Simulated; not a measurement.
All numbers below come from an electronic-structure code, DFT PBE, scalar-relativistic, plane waves, PAW. All cells share a 420 eV cutoff and Γ-centred k meshes spaced at most about 0.3 Å⁻¹ (about 0.25 or finer for metals, 2π included). No spin polarisation.

Each guess is relaxed in cell and atoms at zero pressure, on a coarse mesh first where it starts far from rest and then on a converged one. The steps can't lower the symmetry of the start, but it can rise. Energies are static (0 K, no zero-point motion).

Two unrelaxed guesses for NbSnS4:

A.

```xyz
6
Lattice="5.6719 0.0000 0.0000 0.0000 5.6719 0.0000 0.0000 0.0000 4.9242" Properties=species:S:1:pos:R:3 pbc="T T T"
Nb    0.0000    0.0000    2.4621
Sn    2.8360    2.8360    0.0000
S     3.8846    3.8846    2.4621
S     1.7873    1.7873    2.4621
S     1.7873    3.8846    2.4621
S     3.8846    1.7873    2.4621
```

B.

```xyz
6
Lattice="5.9032 0.0000 0.0000 -2.9516 5.1123 0.0000 0.0000 0.0000 4.6877" Properties=species:S:1:pos:R:3 pbc="T T T"
Nb    0.0000    3.4082    0.0000
Sn    0.0000    0.0000    0.0000
S     2.9516    1.7041    0.0000
S    -1.4364    2.5789    2.3439
S     1.4364    2.5789    2.3439
S     0.0000    5.0668    2.3439
```

Task: Do they relax into the same structure? If not, which is lower?

Result: No. A ends lower, by 0.32 eV/atom. A: P4/mmm at 26.4 Å³/atom → P4/mmm at 26.2 Å³/atom; B: P-6m2 at 23.6 Å³/atom → P-6m2 at 18.4 Å³/atom. Counting S atoms around Nb and Sn (those within 1.25 times the shortest such distance or 1.15 times the sum of covalent radii, 1.27 where that leaves under three; a plus sign parts nearer from farther groups; the shortest distance is added where it exceeds 1.18 times the sum of covalent radii), the end of A has Nb 4, Sn 8 from 2.9 Å and the end of B has Nb 6+3, Sn 3+12 from 3.1 Å. End of A. Conventional cell: a = 6.424 Å, c = 3.807 Å. Around Nb lie 4 S at 2.35 Å; around Sn lie 8 S at 2.90 Å; S has 1 Nb at 2.35 Å and 2 Sn at 2.90 Å. End of B. Conventional cell: a = 5.313 Å, c = 4.516 Å. Nb is surrounded by 6 S at 2.69 Å, 3 S at 3.07 Å and 3 Sn at 3.07 Å; around Sn lie 3 S at 3.07 Å, 3 Nb at 3.07 Å and 12 S at 3.49 Å; S on a site of symmetry -6m2 is surrounded by 6 S at 2.78 Å, 3 Sn at 3.07 Å and 3 Nb at 3.07 Å; 1 more site not described.

Ends held by symmetry can be saddle points. Neither end is the lowest form computed: that has Nb and Sn ordered on fluorite sites, space group R-3m (No. 166) and lies 0.47 eV/atom below the better end. In P4/mmm, P-6m2 an odd number of electrons in the primitive cell allows no gap without spin; a larger cell or a magnetic state could open one. A magnetic state wasn't ruled out in cells without spin, among them P4/mmm, P-6m2.

Some types were kept out of the candidates beforehand, so the set may lack a known form.
